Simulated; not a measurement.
A trial cell of Mg₂Zn₃S₅, before relaxation:

```xyz
10
Lattice="1.9065 1.1007 15.5669 -1.9065 1.1007 15.5669 0.0000 -2.2015 15.5669" Properties=species:S:1:pos:R:3 pbc="T T T"
Mg    0.0000    0.0000   18.6802
Mg    0.0000    0.0000   28.0203
Zn    0.0000    0.0000    0.0000
Zn    0.0000    0.0000   37.3605
Zn    0.0000    0.0000    9.3401
S     0.0000    0.0000   32.6904
S     0.0000    0.0000    4.6701
S     0.0000    0.0000   23.3503
S     0.0000    0.0000   42.0305
S     0.0000    0.0000   14.0102
```

Level of theory: DFT PBE, scalar-relativistic, plane waves, PAW. Cutoff 420 eV, Gaussian smearing, Γ-centred meshes. Cell and atoms relax first on a coarse mesh and then on a converged one. In between, the cell is made exact in the group found at 0.06 Å. The steps can't lower the symmetry of their start. No spin polarisation.

A guess keeps its type if space group and coordination stay and the shape of the cell changes little (axis ratios within about 15 %, angles within 6°); the volume may change.

Task: Will the relaxed cell still be of the starting type?

Result: It keeps its type. The symmetry stays R-3m (No. 166). The volume per atom shrinks by 12.5 %, from 19.6 to 17.1 Å³. The shortest distance goes from 2.70 Å (Mg–S and Zn–S) to 2.56 Å (Zn–S). The ratio c/a of the conventional cell changes by a factor of 1.00. Counting neighbours within 15 % of an atom's shortest distance, the start has Mg 6, S 6, Zn 6 and the end Mg 6, S 6, Zn 6.

Energies over the elements count from the elements' standard structures at the same level, with no fitted energy shifts.

Task: At what energy does it end?

Result: −0.867 eV/atom. A negative formation energy is needed for stability but isn't enough: competing phases decide.

The last run used a 12×12×12 mesh for its 10-atom cell and Gaussian smearing of 0.02 eV. The reference form of S is held partly by dispersion forces, which this level lacks. Symmetry constrained the relaxation, so the result can be a saddle point.

Wall-clock times with 10 atoms in the input, where recorded: PBE single point, 11 s; PBE cell relaxation (2 runs), 60 s to 4.5 min each. They ran on 4 threads of AMD EPYC (Zen 3). Launch command: `dft run input.yaml --threads 4 --pin off --max-ram 8192MiB --backend cpu --events-out ev --progress --plain --runs-dir out`. The times give a sense of scale, and aren't a controlled comparison. The hosts were shared, so the times are rough. The program was a development build.
